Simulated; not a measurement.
input.yaml

```yaml
crystal:
  lattice:
    - [0.0, 2.3774557595, 2.3774557595]
    - [2.3774557595, 0.0, 2.3774557595]
    - [2.3774557595, 2.3774557595, 0.0]
  atoms:
    - { symbol: Ce, position: [0.0, 0.0, 0.0] }
hamiltonian:
  xc: pbe
  pseudopotentials:
    kind: paw
    paw:
      Ce: "pseudopotentials/Ce.paw"
basis:
  ecutwfc: 420
  fft_grid_basis: typed
kpoints:
  mp_grid: { grid: [4, 4, 4], shift: [0, 0, 0] }
magnetization:
  spin_polarized: false
scf:
  occupations: { method: fermi_dirac, width: 0.1 }
  lower_state_search: "off"
output:
  stress: true
  write_density: true
  write_potential: true
  elf: true
  volumetric_format: npy
```

and its output:

```
band count auto-derived: 16 (N_el = 12.0; filled up to band 6; 10 by the electrons, moments and atoms)
Engine: dft, x86_64-unknown-linux-gnu
Pseudopotentials: kind: paw
Pseudopotential: Ce, paw, valence charge 12, recommended cutoff 420 eV (normal) 
Functional definition: PBE
  parameter kappa = 0.804
  parameter beta = 0.06672455060314922
  exchange = pbe_x(kappa = kappa, mu = beta*pi^2/3)
  correlation = pbe_c(beta = beta)
Crystal: 1 atoms, lattice volume = 26.876 Å³
Basis set: ecut = 420 eV, 531 PW (Γ)
Bands: 16, of which v1, the nominal top of the filled ones, is band 6 counted from 1 (5 counted from 0)
Symmetry: 48 space group operations
Space group: Fm-3m (ITA 225), of the structure as read, at distance tolerance 3.0e-5 Å
k-points: 8 of 64
Non-local potential: Ce, projectors of the file, l = 0: 3, l = 1: 2, l = 2: 2, l = 3: 3
PAW form: soft (Blöchl's): semilocal exchange-correlation on the pseudo side does not see the compensation charge
PAW one-centre angular grid: Ce, 590 points (default); XC on 64 Gauss nodes
Initial density: superposition of atomic densities (neutral atoms: chi_scale 0, normalization atom), corrected by the library's trained network
Initial wavefunctions: pseudopotential atomic-orbital guess
Functional: x = pbe(κ = 0.804, μ = 0.2195149727645171), c = pbe(β = 0.06672455060314922)
SCF iter   1: F=—  HF=-6575.458064 eV  |F-HF|=—  |Δ(HF+E_count)|=         —  Δρ=1.38e-2  dr2=4.12e-2  ethr=1.77e-3  ⟨swp⟩=5.4  Hψ=672  notcnv=0
SCF iter   2: F=—  HF=-6575.459914 eV  |F-HF|=—  |Δ(HF+E_count)|=   1.85e-3  Δρ=9.91e-3  dr2=2.29e-2  ethr=3.43e-4  ⟨swp⟩=1.0  Hψ=192  notcnv=0
SCF iter   3: F=—  HF=-6575.458865 eV  |F-HF|=—  |Δ(HF+E_count)|=   1.05e-3  Δρ=1.35e-3  dr2=4.68e-4  ethr=1.91e-4  ⟨swp⟩=1.9  Hψ=142  notcnv=0
SCF iter   4: F=—  HF=-6575.458847 eV  |F-HF|=—  |Δ(HF+E_count)|=   1.79e-5  Δρ=1.65e-4  dr2=5.39e-6  ethr=3.90e-6  ⟨swp⟩=1.5  Hψ=143  notcnv=0
SCF iter   5: F=—  HF=-6575.458844 eV  |F-HF|=—  |Δ(HF+E_count)|=   2.79e-6  Δρ=2.54e-5  dr2=1.31e-7  ethr=4.49e-8  ⟨swp⟩=2.5  Hψ=189  notcnv=0
SCF iter   6: F=-6575.458844 eV  HF=-6575.458844 eV  |F-HF|=4.00e-10  |Δ(HF+E_count)|=   6.09e-9  Δρ=3.23e-6  dr2=1.03e-9  ethr=8.33e-10  ⟨swp⟩=9.4  Hψ=779  notcnv=0
SCF 1 converged in 6 iterations: F = -6575.458844 eV  dr2 = 1.03e-9
SCF converged after 6 iterations
Free energy (F): -6575.458844 eV
Harris-Foulkes:  -6575.458844 eV  (|F-HF|=4.00e-10)
Internal energy: -6575.312272 eV  (E = F + TS)
E sigma→0 (E₀):  -6575.385558 eV
Entropy (-TS):   -0.146572 eV (-146.572 meV/atom)
Fermi energy:    16.276702 eV
--- Per-component energies (eV) ---
  E_band       = 19.116247
  E_kinetic    = 373.293565
  E_local      = -311.986730  (includes V_loc(G=0)·N_el)
  E_nonlocal   = -39.535045
  E_hartree    = 105.623904
  E_xc         = -223.724035
  E_vxc        = -248.678162  (∫ρ·V_xc dr)
  E_paw        = -5479.287523  (= ΣΔE_a)
  E_vpaw       = 34.774427  (= ΣTr[D̂ρ^β])
  E_aug_tail   = 0.000000  (compensation charges beyond the density's cutoff)
  E_ewald      = -999.696408
  E_smearing   = -0.146572  (= −TS)
  E_closure    = -0.000000  (closes the sum)
  Σ components = -6575.458844   (vs F -6575.458844, Δ=0.00e0)
--- Stress (GPa, compression-positive) ---
        0.196301       0.000000       0.000000
        0.000000       0.196301      -0.000000
        0.000000      -0.000000       0.196301
  P = ⅓ Tr σ = 0.1963 GPa (1.963 kbar)
--- Band table (eV; the first three rows and the last of 8) ---
  k-point 0: bands = ["-18.5165", "0.2206", "0.2206", "0.2206", "13.2063", "16.1003", "16.6768", "16.6768", "16.6768", "17.4402", "17.4402", "17.4402", "17.8411", "17.8411", "17.8411", "21.2027"]
  k-point 1: bands = ["-18.2728", "-1.2892", "0.0408", "0.0408", "14.4676", "16.2814", "16.4762", "16.7698", "16.7698", "16.9390", "16.9390", "17.4516", "18.3196", "18.5143", "18.5143", "21.4229"]
  k-point 2: bands = ["-18.0107", "-2.5530", "-0.1298", "-0.1298", "14.0788", "16.1740", "16.7630", "16.7630", "17.0487", "17.2552", "17.2552", "17.4631", "17.5223", "17.5223", "20.9793", "23.9610"]
  k-point 7: bands = ["-17.8407", "-1.6329", "-1.6329", "-0.8737", "14.9684", "16.2810", "16.2810", "16.4965", "16.9744", "16.9744", "17.2110", "17.3186", "17.9465", "17.9465", "20.4424", "24.8988"]
```

Launched by

```sh
dft run input.yaml --threads 1 --pin off --max-ram 3584MiB --backend cpu --events-out ev --progress --plain --runs-dir out
```

On 1 thread of Intel(R) Xeon(R) Platinum 8259CL CPU @ 2.50GHz (Skylake/Cascade Lake) (shared host) this took about 1 s of wall time and 0.99 s of CPU time.

The f occupation was not exhaustively searched.
